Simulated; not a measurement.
## Is this MnAl$_{3}$O$_{6}$ result the lowest state?

We look at MnAl$_{3}$O$_{6}$: a small unrelaxed cell with one substitutional d or f atom, with 10 atoms per cell. One Al of COD entry 8103514 is replaced by Mn, with no charge compensation. Forces or pressure are large, so the cell is far from its computed equilibrium.

The calculation used DFT, r2SCAN, PAW, plane waves, scalar-relativistic in a development build ahead of 0.2.0.

```yaml
crystal:
  lattice:
    - [2.32449954, 1.34205044, 4.229]
    - [-2.32449954, 1.34205044, 4.229]
    - [0.0, -2.68410088, 4.229]
  atoms:
    - { symbol: O, position: [0.5552, 0.9448, 0.25] }
    - { symbol: O, position: [0.25, 0.5552, 0.9448] }
    - { symbol: O, position: [0.9448, 0.25, 0.5552] }
    - { symbol: O, position: [0.4448, 0.0552, 0.75] }
    - { symbol: O, position: [0.75, 0.4448, 0.0552] }
    - { symbol: O, position: [0.0552, 0.75, 0.4448] }
    - { symbol: Al, position: [0.3523, 0.3523, 0.3523] }
    - { symbol: Al, position: [0.1477, 0.1477, 0.1477] }
    - { symbol: Al, position: [0.6477, 0.6477, 0.6477] }
    - { symbol: Mn, position: [0.8523, 0.8523, 0.8523], spin: 0.9 }
magnetization:
  spin_polarized: true
hamiltonian:
  xc: r2scan
  pseudopotentials: { kind: paw }
basis:
  ecutwfc: 500
kpoints:
  mp_grid: { grid: [2, 2, 2] }
scf:
  occupations: { method: fermi_dirac, width: 0.02 }
  lower_state_search: "off"
output:
  forces: true
  stress: true
  write_density: true
  write_potential: true
  elf: true
  volumetric_format: npy
```

Launched as:
```sh
dft run input.yaml --threads 4 --pin off --max-ram 9216MiB --backend cpu --events-out ev --progress --plain --runs-dir out
```

Wall time and machine: 15 s on 4 threads of Intel(R) Xeon(R) Platinum 8259CL CPU @ 2.50GHz (Skylake/Cascade Lake), with other jobs on the host, peak memory 0.69 GiB.

The end of the output:

```
SCF converged after 21 iterations
Magnetization: 2.0000 μB (31.0000 up, 29.0000 down)
Absolute magnetization: 2.1147 μB (∫|ρ↑−ρ↓|, with the PAW one-centre terms)
Spin contamination: 0.0197 ħ² per cell (⟨S²⟩ above its minimum at these occupations)
Per-site moments (μB) at R_I (Å): [(0.0279, 0.7479), (0.0279, 0.7479), (0.0279, 0.7479), (0.0065, 0.7479), (0.0065, 0.7479), (0.0065, 0.7479), (0.0015, 0.7479), (0.0013, 0.7479), (0.0021, 0.7479), (1.5717, 0.7479)]
Free energy (F): -8949.093956 eV
Harris-Foulkes:  -8949.093956 eV  (|F-HF|=6.25e-9)
Internal energy: -8949.083140 eV  (E = F + TS)
E sigma→0 (E₀):  -8949.088548 eV
Entropy (-TS):   -0.010815 eV (-1.082 meV/atom)
Fermi energy:    13.743752 eV
--- Forces (eV/Å), atoms counted from 1 ---
  atom   1  O     -0.58253723    -1.24327960     0.87088359
  atom   2  O      1.36798033     0.11714776     0.87088359
  atom   3  O     -0.78544310     1.12613184     0.87088359
  atom   4  O     -0.88354826     0.00931581    -0.43361773
  atom   5  O      0.43370640    -0.76983315    -0.43361773
  atom   6  O      0.44984186     0.76051733    -0.43361773
  atom   7  Al    -0.00000000    -0.00000000    -0.06891479
  atom   8  Al     0.00000000     0.00000000     0.24988422
  atom   9  Al     0.00000000     0.00000000     0.09717610
  atom  10  Mn    -0.00000000    -0.00000000    -1.58991922
--- Stress (GPa, compression-positive) ---
       30.973980       0.000052       0.000000
       -0.000052      30.973980      -0.000000
        0.000000      -0.000000      25.784688
  P = ⅓ Tr σ = 29.2442 GPa (292.442 kbar)
```

The mesh is coarse, so energy differences (and at times their sign) aren't converged.

A semilocal functional without U tends to delocalise d and f electrons, and can give a metal where the real compound is an insulator. Gaps of semilocal functionals run low against measured ones. With one magnetic atom in the cell its copies can only be parallel; orders in a larger cell may lie lower.

Site moments are taken inside atomic spheres and don't add up to the total.

The run converged. Is this the lowest state of the cell, and if not, what lies lower and how is it reached?

No, on this mesh. A state 13.4 meV/atom (0.134 eV per cell) lower exists in this cell: spin-polarised, site moments Mn10 1.57 μB, total 2.00 μB per cell, a gap of 0.66 eV on the k-mesh (the moments match this run's, so the two differ in another way, such as which orbitals are filled). It was reached from: usual moment, default search for lower states [Mn10 4.50 μB]; the moments in brackets, standard search for lower states [Mn10 4.50 μB]. The state has less symmetry than the crystal, so which of the equivalent atoms carry which values depends on the start. The wrong state matters: forces differ by up to 0.48 eV/Å (largest force 2.05 there, 1.63 eV/Å here). The order of the states may change once the cell relaxes. Orders that need a larger cell or non-collinear spins weren't tried.
